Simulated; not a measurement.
input.yaml

```yaml
crystal:
  lattice:
    - [-2.9017849069, 2.9022824575, 1.5818542006]
    - [2.9022824575, -2.9017849069, 1.5818542006]
    - [2.9013328801, 2.9013328801, -1.5809429357]
  atoms:
    - { symbol: Zr, position: [0.9999924481, 7.5519e-06, 1.0] }
    - { symbol: Zr, position: [0.7500075519, 0.2499924481, 0.5] }
hamiltonian:
  xc: blyp
  pseudopotentials:
    kind: paw
    paw:
      Zr: "pseudopotentials/Zr.paw"
basis:
  ecutwfc: 420
  fft_grid_basis: typed
kpoints:
  mp_grid: { grid: [13, 13, 9], shift: [0, 0, 0] }
magnetization:
  spin_polarized: false
scf:
  occupations: { method: fermi_dirac, width: 0.1 }
  lower_state_search: "off"
output:
  stress: true
  write_density: true
  write_potential: true
  elf: true
  volumetric_format: npy
```

and its output:

```
Engine: dft, aarch64-unknown-linux-gnu
Pseudopotentials: kind: paw
Pseudopotential: Zr, paw, valence charge 12, recommended cutoff 420 eV (normal) 
Functional definition: BLYP
  parameter beta = 0.0042
  parameter a = 0.04918
  parameter b = 0.132
  parameter c = 0.2533
  parameter d = 0.349
  exchange = b88_x(beta = beta)
  correlation = lyp_c(a = a, b = b, c = c, d = d)
Crystal: 2 atoms, lattice volume = 53.280 Å³
Basis set: ecut = 420 eV, 1061 PW (Γ), exchange–correlation on 60×60×60 points (8 copies of the dense FFT grid, shifted against one another)
Bands: 16, of which v1, the nominal top of the filled ones, is band 12 counted from 1 (11 counted from 0)
Symmetry: 4 space group operations
Space group: C2/c (ITA 15), of the structure as read, at distance tolerance 3.8e-5 Å
k-points: 413 of 1521
Non-local potential: Zr, projectors of the file, l = 0: 3, l = 1: 2, l = 2: 2, l = 3: 2
PAW form: soft (Blöchl's): semilocal exchange-correlation on the pseudo side does not see the compensation charge
PAW frozen core: Zr, regenerated for the run's functional, and the local potential with it (the file was generated under x = pbe(κ = 0.804, μ = 0.2195149727645171), c = pbe(β = 0.06672455060314922))
PAW one-centre angular grid: Zr, 590 points (default); XC on 64 Gauss nodes
Initial density: superposition of atomic densities (neutral atoms: chi_scale 0, normalization atom), corrected by the library's trained network
Initial wavefunctions: pseudopotential atomic-orbital guess
Functional: x = b88, c = lyp
SCF iter   1: F=—  HF=-8392.142043 eV  |F-HF|=—  |Δ(HF+E_count)|=         —  Δρ=7.88e-3  dr2=5.38e-2  ethr=1.77e-3  ⟨swp⟩=4.8  Hψ=27930  notcnv=0
SCF iter   2: F=—  HF=-8392.131938 eV  |F-HF|=—  |Δ(HF+E_count)|=   1.01e-2  Δρ=4.62e-3  dr2=1.89e-2  ethr=2.24e-4  ⟨swp⟩=1.0  Hψ=9912  notcnv=0
SCF iter   3: F=—  HF=-8392.128781 eV  |F-HF|=—  |Δ(HF+E_count)|=   3.16e-3  Δρ=9.94e-4  dr2=4.42e-4  ethr=7.88e-5  ⟨swp⟩=3.0  Hψ=12767  notcnv=0
SCF iter   4: F=—  HF=-8392.128913 eV  |F-HF|=—  |Δ(HF+E_count)|=   1.32e-4  Δρ=2.51e-4  dr2=2.97e-5  ethr=1.84e-6  ⟨swp⟩=2.9  Hψ=12203  notcnv=0
SCF iter   5: F=—  HF=-8392.128919 eV  |F-HF|=—  |Δ(HF+E_count)|=   6.09e-6  Δρ=6.59e-5  dr2=2.20e-6  ethr=1.24e-7  ⟨swp⟩=2.7  Hψ=11606  notcnv=0
SCF iter   6: F=-8392.128921 eV  HF=-8392.128921 eV  |F-HF|=7.55e-8  |Δ(HF+E_count)|=   2.44e-6  Δρ=1.37e-5  dr2=7.89e-8  ethr=4.17e-10  ⟨swp⟩=6.1  Hψ=42308  notcnv=0
SCF 1 converged in 6 iterations: F = -8392.128921 eV  dr2 = 7.89e-8
SCF converged after 6 iterations
Free energy (F): -8392.128921 eV
Harris-Foulkes:  -8392.128921 eV  (|F-HF|=7.55e-8)
Internal energy: -8392.014229 eV  (E = F + TS)
E sigma→0 (E₀):  -8392.071575 eV
Entropy (-TS):   -0.114692 eV (-57.346 meV/atom)
Fermi energy:    12.062728 eV
--- Per-component energies (eV) ---
  E_band       = -235.547213
  E_kinetic    = 662.824729
  E_local      = -1428.350056  (includes V_loc(G=0)·N_el)
  E_nonlocal   = 163.506633
  E_hartree    = 449.681531
  E_xc         = -315.508303
  E_vxc        = -371.498113  (∫ρ·V_xc dr)
  E_paw        = -5939.891915  (= ΣΔE_a)
  E_vpaw       = -161.398062  (= ΣTr[D̂ρ^β])
  E_aug_tail   = 0.000054  (compensation charges beyond the density's cutoff)
  E_ewald      = -1984.438697
  E_core_change = 0.161795  (= ΣΔE_core)
  E_smearing   = -0.114692  (= −TS)
  E_closure    = 0.000000  (closes the sum)
  Σ components = -8392.128921   (vs F -8392.128921, Δ=0.00e0)
--- Stress (GPa, compression-positive) ---
       -4.684733      -0.002271      -0.002875
       -0.002271      -4.684733      -0.002875
       -0.002875      -0.002875      -5.158443
  P = ⅓ Tr σ = -4.8426 GPa (-48.426 kbar)
--- Band table (eV; the first three rows and the last of 413) ---
  k-point 0: bands = ["-36.7254", "-36.5227", "-15.0490", "-15.0488", "-14.3286", "-14.3180", "-14.3075", "-14.3074", "7.2772", "9.7526", "11.0564", "11.3712", "12.1246", "14.9974", "14.9976", "15.0235"]
  k-point 1: bands = ["-36.7193", "-36.5288", "-15.0306", "-15.0305", "-14.3775", "-14.3345", "-14.3156", "-14.2818", "7.4303", "9.8625", "11.1345", "11.3108", "12.0530", "15.0136", "15.0790", "15.1086"]
  k-point 2: bands = ["-36.7016", "-36.5463", "-14.9768", "-14.9768", "-14.4588", "-14.4104", "-14.3087", "-14.2669", "7.8711", "10.1320", "11.1958", "11.3708", "11.8969", "14.7590", "15.1123", "15.2825"]
  k-point 412: bands = ["-36.6246", "-36.6204", "-15.1767", "-15.1629", "-14.3356", "-14.3268", "-14.2320", "-14.2238", "9.9128", "10.0337", "12.0609", "12.0854", "12.6178", "12.7552", "14.5673", "14.6788"]
```

Run time: the BLYP equation of state behind this (2 atoms in its input) took 12 s (wall time) on 2 threads of Arm Neoverse V1. The host was shared with other jobs. The program was a development build.
